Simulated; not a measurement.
## Structure optimisation: manganese, diamond

The calculation used an electronic-structure code, DFT, PBEsol, plane waves (420 eV) with PAW, scalar-relativistic. The PAW files were generated under PBE, with cores re-solved for the functional.

k-point mesh 11×11×11, Fermi-Dirac smearing 0.05 eV, starting moments 3.00, -3.00 μB. Cell and atoms relax.

Starting structure:

```cif
data_structure
_symmetry_space_group_name_H-M 'P 1'
_symmetry_Int_Tables_number 1
_cell_length_a 3.5533
_cell_length_b 3.5533
_cell_length_c 3.5533
_cell_angle_alpha 60.000
_cell_angle_beta 60.000
_cell_angle_gamma 60.000
_cell_volume 31.72
loop_
_atom_site_label
_atom_site_type_symbol
_atom_site_fract_x
_atom_site_fract_y
_atom_site_fract_z
_atom_site_occupancy
Mn1 Mn 0.12500 0.12500 0.12500 1
Mn2 Mn 0.87500 0.87500 0.87500 1
```

Problem. What cell does the relaxation end in?

Solution. Fd-3m (spin ignored) with a = 4.975 Å; 15.39 Å³ per atom against 15.86 at the start (-2.9 %).

Problem. How much energy does the relaxation gain?

Solution. 3.4 meV per atom.

Problem. Which magnetic state does it end in?

Solution. antiferromagnetic, largest moment 1.52 μB in the atomic sphere; moments 1.52, -1.52 μB.

The PBEsol relaxation behind this (2 atoms in its input) needed 28 s of wall time on 2 threads (processor not recorded). The program was a development build.
